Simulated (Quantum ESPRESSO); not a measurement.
The system is TiMo.

```
Ti Mo
1.0
     3.16491    0.00000    0.00000
     0.00000    3.16491    0.00000
     0.00000    0.00000    3.16491
Ti Mo
1 1
Direct
  0.50000 0.50000 0.50000
  0.00000 0.00000 0.00000
```

The cell was built by a generator and needn't be a form met in nature.

- Program: Quantum ESPRESSO 7.5
- Task: phonons
- Functional: PBE
- Potentials or basis: PseudoDojo 0.4.1 SR PBE standard
- Cutoff: 1143 eV
- Density cutoff: 4572 eV
- k mesh: 7 × 7 × 7
- Occupations: cold, width 0.2 eV
- Spin: no spin polarisation
- Mixing beta: 0.5
- Most SCF iterations: 120
- SCF threshold: 4e-10 Ry

Question: Which optical modes does the crystal have at the zone centre, and which show in infrared and Raman spectra?

Answer: The optical modes are T1u. Infrared active: T1u. None is Raman active.

Optical modes at Γ, degenerate ones joined:
| cm⁻¹ | components | symmetry | active in |
| --- | --- | --- | --- |
| 238 | 3 | T1u | IR |

Caveat: the mesh is thin for the phonons of a metal.

Time and hardware: the PBE phonon run behind this took 4.9 min on one thread of Arm Neoverse V1. The host was shared with other jobs.
